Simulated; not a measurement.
# An added P started as a split pair with a P atom in zincblende GaP, 65 atoms, charge +1

All numbers come from an electronic-structure code (PAW, plane waves, no spin–orbit coupling) at the single k point (¼, ¼, ¼) without its symmetry partners. The atoms were relaxed with PBEsol in a fixed cell; other functionals are single points on those atoms unless said otherwise. The valence top and gap of the host come from its small cell on a dense mesh, with the band extrema sought between the mesh points, lined up by the mean potential, PBEsol gap 1.45 eV, HSE06 gap 2.24 eV. The charge correction uses an assumed dielectric constant of 11.1.

Relaxed structure:

```
CELL_PARAMETERS angstrom
10.87698 0.00000 0.00000
0.00000 10.87698 0.00000
0.00000 0.00000 10.87698
ATOMIC_POSITIONS crystal
Ga 0.00168 0.99586 0.00222
Ga 0.00017 0.00181 0.49210
Ga 0.99588 0.49945 0.99642
Ga 0.00204 0.49430 0.50078
Ga 0.49144 0.00193 0.00072
Ga 0.50402 0.99182 0.50465
Ga 0.50029 0.49430 0.00261
Ga 0.49388 0.49829 0.49448
Ga 0.24781 0.24839 0.99983
Ga 0.25083 0.24582 0.49869
Ga 0.24581 0.74753 0.00201
Ga 0.24583 0.74746 0.49765
Ga 0.74805 0.24899 0.00214
Ga 0.74897 0.24996 0.49793
Ga 0.74900 0.74604 0.00282
Ga 0.75488 0.74464 0.47644
Ga 0.25050 0.99882 0.25106
Ga 0.24533 0.99877 0.74938
Ga 0.24801 0.49630 0.24851
Ga 0.24680 0.49538 0.74883
Ga 0.74883 0.99871 0.24604
Ga 0.75319 0.01853 0.75338
Ga 0.74824 0.49524 0.24746
Ga 0.75086 0.49177 0.75141
Ga 0.99935 0.24833 0.24836
Ga 0.00157 0.24901 0.74856
Ga 0.00151 0.74753 0.24631
Ga 0.00209 0.74611 0.74953
Ga 0.49819 0.24579 0.25134
Ga 0.49735 0.25000 0.74950
Ga 0.49712 0.74748 0.24646
Ga 0.47563 0.74467 0.75526
P 0.12515 0.12254 0.12567
P 0.12271 0.12284 0.62351
P 0.12278 0.62043 0.12328
P 0.12476 0.62144 0.62421
P 0.62301 0.12273 0.12329
P 0.62294 0.12723 0.62354
P 0.62367 0.62135 0.12545
P 0.62556 0.61521 0.62586
P 0.37377 0.37046 0.12589
P 0.37306 0.37353 0.62438
P 0.37178 0.87304 0.12412
P 0.36774 0.87313 0.62377
P 0.87461 0.37315 0.12352
P 0.87513 0.37070 0.62425
P 0.87431 0.87219 0.12452
P 0.87938 0.87052 0.62184
P 0.37770 0.11884 0.37821
P 0.37079 0.12474 0.87206
P 0.37108 0.62469 0.37166
P 0.36734 0.61565 0.88210
P 0.87162 0.12469 0.37141
P 0.88057 0.12796 0.88114
P 0.88155 0.61563 0.36782
P 0.87095 0.62470 0.87155
P 0.12536 0.37050 0.37429
P 0.12295 0.37315 0.87514
P 0.12354 0.87305 0.37232
P 0.12392 0.87213 0.87485
P 0.62377 0.37347 0.37376
P 0.62372 0.37068 0.87570
P 0.62322 0.87302 0.36851
P 0.62122 0.87048 0.88014
P 0.68907 0.80411 0.69018
```

Chemical potentials μ are those of reference phases of the elements at zero temperature by the same functional (the usual solids, diamond for C, grey Sn, and the molecules H2, N2, O2, F2, Cl2, Br2 and S8).

```
functional  E(defect) − E(host) − Σ nμ + q·E_VBM (eV)  monopole (eV)  alignment (eV)  formation energy at E_F = VBM (eV)  moment (μB)             wall time, shared host
    PBEsol                                       2.77           0.17            0.06                                3.00  0 (no spin)  27 s on NVIDIA GB300 (relaxation)
     HSE06                                       3.15           0.17            0.07                                3.39  0 (no spin)               32 s on NVIDIA GB300
```

Problem. How does the monopole term follow by hand for this cubic cell?

Solution. q²·α·e²/(4πε₀)/(2εL) with the Madelung constant α = 2.837 and e²/4πε₀ = 14.40 eV·Å: 1 × 2.837 × 14.40 / (2 × 11.1 × 10.877) = 0.17 eV.

HSE06 one-electron levels near the gap (the ten most localised at most), from the host's valence top, not corrected for the charge's images:

```tsv
level (eV)	spin	filling	atoms sharing it	element of the atom with most weight
-0.25	both	2.00	51.0	spread
-0.09	both	2.00	16.5	P
0.18	both	2.00	15.7	P
2.36	both	0.00	20.9	spread
```

All elements are taken at their own reference at once; growth conditions shift these energies, within the limits that competing phases set.

One k point and a cell of this size can leave errors of several tenths of an eV in such numbers.
